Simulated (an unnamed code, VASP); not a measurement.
# Cross-check of SiH32C191 (C(111) slab, H on both faces) between VASP and the unnamed code, part 2 of 2

One calculation is typed for both programs; each brings its own data sets. How far apart do they land? Of the first pair: The structure shown is the start of the unnamed-code relaxation below; VASP solves that cell, so the two are compared at the walk's first step.

VASP 6.6.1 and the unnamed code.

So far: The starting structure; the unnamed code: relaxation, PBEsol; VASP: single point, PBEsol, start cell, pair 1.

## (4) Comparison

Known differences besides the potentials themselves: the cutoff is 420 eV in the unnamed code and 520 eV in VASP (PREC = Accurate, projectors in real space); the unnamed code makes its cores anew for this functional, VASP keeps those of its PBE data sets. Total energies have different zeros and are not compared.

Forces on 10 of the 224 atoms, those with the largest forces and the largest differences (eV/Å; atoms numbered as in POSCAR):

```csv
atom,"unnamed code x, y, z","VASP x, y, z"
C45,"-0.002, 12.204, 4.167","-0.002, 12.220, 4.176"
C48,"0.000, 0.378, 0.327","0.000, 0.382, 0.330"
C81,"10.561, -6.098, 4.164","10.583, -6.110, 4.175"
C84,"0.340, -0.202, 0.325","0.345, -0.201, 0.330"
C187,"-0.005, -0.003, -13.107","-0.006, -0.003, -13.124"
C189,"-10.575, -6.115, 4.168","-10.589, -6.122, 4.176"
C191,"-0.323, -0.191, 0.332","-0.321, -0.195, 0.335"
H193,"0.005, 0.001, 0.001","0.006, 0.001, -0.038"
H197,"0.006, -0.002, 0.016","0.006, -0.003, -0.023"
H213,"0.003, -0.005, 0.012","0.003, -0.005, -0.027"
```

The forces differ by 9.4 meV/Å r.m.s., which is 0.9 % of the r.m.s. force of 1.003 eV/Å (both taken over all components). Moments aren't recorded for both runs of this pair, so they may hold unlike magnetic states. Where the cell holds vacuum, a pressure given here is an average over it and none of the material.

## (5) the unnamed code: relaxation, PBEsol

This run makes the geometry at which the two programs are then compared.

The structure compared here is the end of the unnamed-code relaxation.

This is the run of step 2 again, met here at its other cell.

## (6) VASP: single point, PBEsol, relaxed atoms in a fixed cell, pair 2

The same cell, functional, mesh and smearing now go to VASP, with its own data sets.

The input, INCAR:

```
SYSTEM = SiH32C191
PREC = Accurate
ENCUT = 520
EDIFF = 1E-06
NELM = 200
ISMEAR = -1
SIGMA = 0.025
LREAL = Auto
ALGO = Normal
GGA = PS
NBANDS = 556
ISPIN = 2
MAGMOM = 0 -0 -0 0 0 0 -0 0 0 -0 0 -0 0 -0 -0 0 -0 0 -0 0 0 -0 0 -0 0 -0 -0 0 -0 0 -0 0 0 -0 0 -0 0 -0 0 -0 0 -0 -0 0 0 -0 0 -0 -0 -0 -0 0 -0 0 -0 0 0 0 0 -0 0 -0 -0 -0 0 0 -0 0 0 -0 0 -0 0 -0 0 -0 0 -0 -0 -0 0 -0 0 -0 -0 -0 -0 0 -0 0 0 0 0 0 -0 0 -0 -0 -0 0 -0 0 -0 0 -0 0 -0 0 0 -0 -0 -0 0 0 -0 -0 0 -0 0 0 0 -0 -0 0 -0 0 -0 0 0 0 -0 -0 -0 0 -0 0 -0 0 -0 0 -0 0 -0 0 0 -0 -0 0 -0 0 -0 0 -0 0 -0 0 0 -0 -0 -0 -0 0 -0 0 0 -0 -0 -0 0 -0 -0 -0 -0 0 -0 0 0 -0 -0 0 0 -0 0 -0 0 -0 0 -0 0 0 -0 -0 0 -0 0 -0 0 -0 0 -0 0 -0 0 -0 0 -0 0 0 0 0 0 -0 0 0 -0 0 0 0 0 0 -0 0 0 -0
LORBIT = 11
LWAVE = .FALSE.
LCHARG = .FALSE.
ISIF = 2
LASPH = .TRUE.
GGA_COMPAT = .FALSE.
```

The input, POSCAR:

```
SiH32C191
1.0
   10.0890000000      0.0000000000      0.0000000000
   -5.0445000000      8.7373300000      0.0000000000
    0.0000000000      0.0000000000     24.9918900000
C Si H
191 1 32
Direct
    0.3334900000      0.9166300000      0.3046900000
    0.2502000000      0.9999200000      0.2853300000
[... 5 atom lines left out ...]
    0.2503000000      0.9998300000      0.5305800000
    0.1667400000      0.8309400000      0.6333300000
[... 11 atom lines left out ...]
    0.1667400000      0.5856200000      0.6333300000
[... 21 atom lines left out ...]
    0.3336400000      0.4171900000      0.5510300000
    0.2503000000      0.5003000000      0.5305800000
    0.1768300000      0.3533500000      0.6364600000
    0.3371200000      0.4214600000      0.6133200000
    0.2519500000      0.5036000000      0.7164900000
    0.1691100000      0.3379200000      0.6977200000
[... 8 atom lines left out ...]
    0.4191800000      0.5856200000      0.6333200000
[... 9 atom lines left out ...]
    0.8329300000      0.9164800000      0.5510300000
    0.7498300000      0.9998200000      0.5305800000
    0.6645000000      0.8309400000      0.6333300000
    0.8286700000      0.9130100000      0.6133200000
[... 6 atom lines left out ...]
    0.2522000000      0.2510100000      0.4678700000
[... 1 atom line left out ...]
    0.3336400000      0.1662700000      0.5510300000
    0.2519900000      0.2509100000      0.5288800000
    0.1768300000      0.0733000000      0.6364600000
    0.3371100000      0.1654800000      0.6133200000
    0.2515500000      0.2506900000      0.7155400000
    0.1691100000      0.0810100000      0.6977200000
[... 8 atom lines left out ...]
    0.4174000000      0.3336100000      0.6335300000
[... 2 atom lines left out ...]
    0.4173600000      0.3335900000      0.6954300000
[... 16 atom lines left out ...]
    0.9991100000      0.9979300000      0.4678700000
[... 1 atom line left out ...]
    0.0838500000      0.9164800000      0.5510300000
    0.9992200000      0.9981300000      0.5288800000
    0.9165100000      0.8327300000      0.6335400000
    0.0846400000      0.9130100000      0.6133200000
    0.9994400000      0.9985700000      0.7155400000
    0.9165300000      0.8327700000      0.6954400000
[... 8 atom lines left out ...]
    0.4191900000      0.0833900000      0.6333200000
[... 33 atom lines left out ...]
    0.8329300000      0.1662700000      0.5510300000
[... 1 atom line left out ...]
    0.6645000000      0.0833800000      0.6333300000
    0.8286700000      0.1654800000      0.6133200000
[... 8 atom lines left out ...]
    0.0838500000      0.4171900000      0.5510300000
[... 1 atom line left out ...]
    0.9165100000      0.3336100000      0.6335400000
    0.0846400000      0.4214600000      0.6133200000
[... 1 atom line left out ...]
    0.9165300000      0.3335900000      0.6954300000
[... 4 atom lines left out ...]
    0.9991200000      0.2510100000      0.4678700000
[... 1 atom line left out ...]
    0.0834700000      0.1666500000      0.5439000000
    0.9992200000      0.2509100000      0.5288800000
    0.8967700000      0.0733000000      0.6364600000
    0.9994300000      0.2506900000      0.7155400000
    0.9122000000      0.0810100000      0.6977200000
    0.0834700000      0.1666500000      0.6134400000
[... 31 atom lines left out ...]
    0.9979500000      0.2521700000      0.7600900000
```

The input, KPOINTS:

```
Automatic mesh
0
Gamma
1 1 1
0 0 0
```

PAW data sets: C, Si and H (PBE family, release 64).

Started as:

```console
> export OMP_NUM_THREADS=3
> mpirun -np 1 vasp_gam
```

Numbers of over 12 decimals in the logs are rounded to 6 here.

What it wrote:

```text
[banner, memory and clock lines left out]
running    1 mpi-ranks, on    1 nodes
[...]
Offloading initialized ...    1 GPUs detected
[...]
[... a notice as in an earlier step ...]

 LDA part: xc-table for (Slater+PW92), standard interpolation
 POSCAR, INCAR and KPOINTS ok, starting setup
[...]
entering main loop
       N       E                     dE             d eps       ncg     rms          rms(c)
DAV:   1     0.765651049478E+04    0.76565E+04   -0.43774E+05  2256   0.140E+03
DAV:   2    -0.106307222113E+04   -0.87196E+04   -0.81372E+04  3360   0.347E+02
DAV:   3    -0.200180948879E+04   -0.93874E+03   -0.92625E+03  2792   0.115E+02
DAV:   4    -0.203536588832E+04   -0.33556E+02   -0.33449E+02  3016   0.231E+01
[...]
DAV:  24    -0.194781794876E+04   -0.13608E-04   -0.35708E-07  1768   0.520E-04    0.333E-04
DAV:  25    -0.194781795365E+04   -0.48839E-05   -0.17701E-07  1904   0.341E-04    0.243E-04
DAV:  26    -0.194781795452E+04   -0.87352E-06   -0.53737E-08  1808   0.211E-04
   1 F= -.19478180E+04 E0= -.19478180E+04  d E =-.270766E-11  mag=     0.0000
```

OUTCAR, selected parts (step 6):

```text
 magnetization (x)
# of ion       s       p       d       tot
------------------------------------------
    1        0.000   0.000   0.000   0.000
    2       -0.000  -0.000   0.000  -0.000
    3       -0.000   0.000   0.000  -0.000
    4        0.000  -0.000   0.000  -0.000
    5       -0.000   0.000   0.000  -0.000
    6       -0.000   0.000   0.000   0.000
[...]
222       -0.000   0.000   0.000  -0.000
  223       -0.000  -0.000   0.000  -0.000
  224        0.000  -0.000   0.000   0.000
--------------------------------------------------
tot          0.000   0.000   0.000   0.000
```

## (7) Side by side

Compared:

```csv
quantity,unnamed code,VASP,difference
gap on the k mesh (eV),2.728,2.734,-0.006
```

The largest component of a force difference here is 44 meV/Å. A gap on the mesh is an upper bound, since the band edges may lie between its points. Where the cell holds vacuum, a pressure given here is an average over it and none of the material.

## (8) Results

- r.m.s. force difference (single point, PBEsol, start cell, pair 1): 0.93 % of the r.m.s. force
- difference in gap on the k mesh (single point, PBEsol, relaxed atoms in a fixed cell, pair 2): -0.0056 eV
- r.m.s. force difference (single point, PBEsol, relaxed atoms in a fixed cell, pair 2): 9.4 meV/Å

In words: The r.m.s. force difference is 9.4 meV/Å (single point, PBEsol, relaxed atoms in a fixed cell, pair 2), within the 12 meV/Å picked in this series as the mark of a large difference. Such differences can come from data sets, numerical settings and the points named under the comparisons, not from the functional's error against experiment.

[Lines on the potential files, build, host, timing and source positions are cut from VASP's logs without a mark.]

[Logs are printed without paths, hosts, clocks, repeated set-up lines and the standing remarks that a program may print on its own settings, such as how far it seeks lower states.]

[Hosts, paths, dates, database ids (printed as entryN), source tags and the programs' standing remarks are cut or masked in the printed files.]

[VASP runs that did not converge can be left out without a line of their own.]
